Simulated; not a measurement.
Run, La₂Cu₂Se₂O

The input, for the program (plane waves, PAW):

```yaml
crystal:
  lattice:
    - [4.129908, -0.028711, 0.095168]
    - [-0.028711, 4.18554, 0.04653]
    - [0.205856, 0.100648, 9.002615]
  atoms:
    - { symbol: Cu, position: [0.218059, 0.758885, 0.522197] }
    - { symbol: Cu, position: [0.751542, 0.221657, 0.510039] }
    - { symbol: La, position: [0.288931, 0.30883, 0.147808] }
    - { symbol: La, position: [0.780434, 0.743304, 0.864162] }
    - { symbol: Se, position: [0.230809, 0.210627, 0.623699] }
    - { symbol: Se, position: [0.784727, 0.782679, 0.340117] }
    - { symbol: O, position: [0.237279, 0.746848, 0.005928] }
kpoints:
  mp_grid: { grid: [4, 4, 2], shift: [0.0, 0.5, 0.5] }
magnetization:
  spin_polarized: false
scf:
  occupations: { method: cold, width: 0.0199 }
  lower_state_search: "off"
  max_iter: 200
hamiltonian:
  pseudopotentials: { kind: paw }
  xc: pbe
  hubbard:
    projectors: all-electron-ortho-atomic
    sites: [{ species: Cu, l: d, u_eff: 6.7 }]
basis:
  ecutwfc: 420
  fft_grid_basis: typed
output:
  forces: true
  stress: true
  eigenvalues: true
  populations: true
  elf: true
  write_potential: true
  volumetric_format: npy
  dos:
    e_range: [-12, 8]
    de: 0.05
    projected: { site_lists: { Cu: [Cu], La: [La], O: [O], Se: [Se] } }
checkpoint:
  read: saved_state
```

The saved state is an earlier solution for the same cell, perhaps on another mesh. 

Parts of the output:

```
Cu: projections on atomic orbitals take those of the free atom [Ne] 3s2 3p6 3d10 4s1, of charge +0.00 (hamiltonian.pseudopotentials.projection_atoms); the dataset's partial waves leave at most 2.0e-6 of an orbital's norm unspanned inside its sphere
La: projections on atomic orbitals take those of the free atom [Kr 4d10] 4f0 5s2 5p6 5d1 6s2, of charge +0.00 (hamiltonian.pseudopotentials.projection_atoms); the dataset's partial waves leave at most 1.9e-5 of an orbital's norm unspanned inside its sphere
Se: projections on atomic orbitals take those of the free atom [Ar] 3d10 4s2 4p4, of charge +0.00 (hamiltonian.pseudopotentials.projection_atoms); the dataset's partial waves leave at most 2.3e-6 of an orbital's norm unspanned inside its sphere
O: projections on atomic orbitals take those of the free atom [He] 2s2 2p4, of charge +0.00 (hamiltonian.pseudopotentials.projection_atoms); the dataset's partial waves leave at most 1.9e-8 of an orbital's norm unspanned inside its sphere
Pseudopotentials: kind: paw
Pseudopotential: Cu, paw, valence charge 19, recommended cutoff 420 eV (normal), Cu.paw
Pseudopotential: La, paw, valence charge 11, recommended cutoff 420 eV (normal), La.paw
Pseudopotential: Se, paw, valence charge 16, recommended cutoff 420 eV (normal), Se.paw
Pseudopotential: O, paw, valence charge 6, recommended cutoff 420 eV (normal), O.paw
Functional definition: PBE
  exchange = pbe_x(kappa = kappa, mu = beta*pi^2/3)
  correlation = pbe_c(beta = beta)
Crystal: 7 atoms, lattice volume = 155.509 Å³
Basis set: ecut = 420 eV, 3009 PW (Γ), exchange–correlation on 60×60×128 points (8 copies of the dense FFT grid, shifted against one another)
Bands: 59, of which v1, the nominal top of the filled ones, is band 49 counted from 1 (48 counted from 0)
Symmetry: 1 space group operations
Space group: P1 (ITA 1), of the structure as read, at distance tolerance 5.4e-5 Å
k-points: 16 of 32 (time reversal used)
Initial density: read from a saved state, or passed on in memory by an earlier SCF of this step, an earlier step, the calling program or the single point that the run made first
Functional: x = pbe(κ = 0.804, μ = 0.2195), c = pbe(β = 0.0667)
Free energy (F): -37261.0362 eV
F+E_penalty+E_count: -37261.0362 eV  (lagrangian_ev)
Harris-Foulkes:  -37261.0362 eV  (|F-HF|=1.34e-7)
Internal energy: -37261.0362 eV  (E = F + TS)
E sigma→0 (E₀):  -37261.0362 eV
Fermi energy:    11.6493 eV
Smearing:        width narrowed from 0.0199 eV (input) to 0.0114 eV after iteration 9, whose occupations did not sum to the number of electrons (Fermi level in a gap)
--- Per-component energies (eV) ---
  E_band       = -1754.7045
  E_kinetic    = 1400.1573
  E_local      = -22687.6146  (includes V_loc(G=0)·N_el)
  E_nonlocal   = -142.1073
  E_hartree    = 10614.5193
  E_xc         = -738.5191
  E_vxc        = -814.8581  (∫ρ·V_xc dr)
  E_hubbard    = 0.7861  (on-site DFT+U / exact-exchange correction)
  E_vhub       = -64.6296  (the Hubbard potential's part of the band-sum identity)
  E_paw        = -18164.6942  (= ΣΔE_a)
  E_vpaw       = -674.7409  (= ΣTr[D̂ρ^β])
  E_aug_tail   = 0.0018  (compensation charges beyond the density's cutoff)
  E_ewald      = -7543.5656
  E_smearing   = 0.0000  (= −TS)
  E_count      =  0.0000  (occupations off the electron count; not in F)
--- Forces (eV/Å), atoms counted from 1 ---
  atom   1  Cu     0.1986    -2.4988    -1.4150
  atom   2  Cu    -0.5259     0.5180    -0.7120
  atom   3  La    -0.5751    -1.0206     1.0753
  atom   4  La    -0.0365     0.5607    -0.1777
  atom   5  Se     0.6949     2.6394     3.6304
  atom   6  Se    -0.3926    -0.6155    -1.6185
  atom   7  O      0.6366     0.4169    -0.7825
--- Stress (GPa, compression-positive) ---
        2.4813       0.2065      -0.3772
        0.2065       2.8778       1.1127
       -0.3772       1.1127       2.5271
  P = ⅓ Tr σ = 2.6287 GPa (26.287 kbar)
--- Löwdin populations: 7 sites ---
  site symbol       q [e]
     0     Cu     18.4743
     1     Cu     18.4889
     2     La     10.4439
     3     La     10.4760
     4     Se     16.6149
     5     Se     16.6376
     6      O      6.4987
  spilling = 0.0037 (of n_electrons = 98.0000)
```

Origin: a cell with a point defect, so it need not be a known compound. Caveats: atoms or cell far from equilibrium.

Time and hardware: the run behind this (7 atoms in its input) needed 20 s of wall time on one thread (processor not recorded). The program was a development build.
